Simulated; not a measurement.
Recipe of this trial structure of Li₂AlO: random cell by space group and Wyckoff sites (C2/c, No. 15). The dimensions are guesses.

```
CELL_PARAMETERS angstrom
2.84511 -3.26275 0.00000
2.84511 3.26275 0.00000
-2.56038 0.00000 5.92126
ATOMIC_POSITIONS crystal
Li 0.57756 0.91499 0.34230
Li 0.08501 0.42244 0.15770
Li 0.42244 0.08501 0.65770
Li 0.91499 0.57756 0.84230
Al 0.00000 0.50000 0.50000
Al 0.50000 0.00000 0.00000
O 0.50000 0.50000 0.00000
O 0.50000 0.50000 0.50000
```

Method: DFT PBE, scalar-relativistic, plane waves, PAW. Cutoff 420 eV, Gaussian smearing, Γ-centred meshes. Cell and atoms relax first on a coarse mesh, the cell is then made exact in the group found at 0.06 to 0.08 Å, and last on a converged mesh; the steps can't lower the symmetry of their start. No spin polarisation.

A guess keeps its type if space group and coordination stay and the shape of the cell changes little (axis ratios within about 15 %, angles within 6°); the volume may change.

Q: Will the relaxed cell still be of the starting type?

A: It doesn't keep its type. The symmetry goes from C2/c (No. 15) to P4_2/mmc (No. 131). The volume per atom grows by 5.8 %, from 13.7 to 14.5 Å³. The shortest distance goes from 2.16 Å (Al–O) to 1.79 Å (Al–O). Counting neighbours within 15 % of an atom's shortest distance, the start has Al 4, Li 6, O 6 and the end Al 2, Li 2, O 2. In detail, at the end around Li lie 2 O at 2.24 Å and 1 Li at 2.69 Å; around Al lie 2 O at 1.79 Å; O is surrounded by 2 Al at 1.79 Å and 4 Li at 2.24 Å.

```yaml
crystal:
  lattice:
    - [3.57964, 0.00000, 0.00000]
    - [0.00000, 3.57964, 0.00000]
    - [0.00000, 0.00000, 9.07993]
  atoms:
    - { symbol: Li, position: [0.50000, 0.00000, 0.35179] }
    - { symbol: Li, position: [0.00000, 0.50000, 0.14821] }
    - { symbol: Li, position: [0.50000, 0.00000, 0.64821] }
    - { symbol: Li, position: [0.00000, 0.50000, 0.85179] }
    - { symbol: Al, position: [0.00000, 0.50000, 0.50000] }
    - { symbol: Al, position: [0.50000, 0.00000, 0.00000] }
    - { symbol: O, position: [0.50000, 0.50000, 0.00000] }
    - { symbol: O, position: [0.50000, 0.50000, 0.50000] }
```

Energies over the elements count from the elements' standard structures at the same level (O₂ as a molecule), with no fitted energy shifts.

Q: At what energy does it end?

A: −1.06 eV/atom.

The last run used an 8×8×4 mesh (in the run's order of axes) for its 8-atom cell and Gaussian smearing of 0.10 eV. The end has C2/c (No. 15) at a tolerance of 0.01 Å; the cell shown is made exact in the group found at 0.05 Å. Symmetry constrained the relaxation, so the result can be a saddle point. Another cell of the same search, in R3m, lies 138 meV/atom lower, so this cell isn't the stable form at this level.

Cost: 6 of the runs behind this (inputs of 4 to 8 atoms; 1 unconverged or failed) lasted 9.9 to 38 s of wall time each (median 25 s), on one thread of Intel Xeon Platinum 8488C (Sapphire Rapids). For example: PBE single point (2 runs, 8 atoms), 9.9 to 11 s each; PBE cell relaxation (3 runs, 4 to 8 atoms), 16 to 38 s each. Launch command: `dft run input.yaml --threads 1 --pin off --max-ram 2560MiB --backend cpu --events-out ev --progress --plain --runs-dir out`. The times give a sense of scale, and aren't a controlled comparison. The hosts were shared, and the program was a development build.
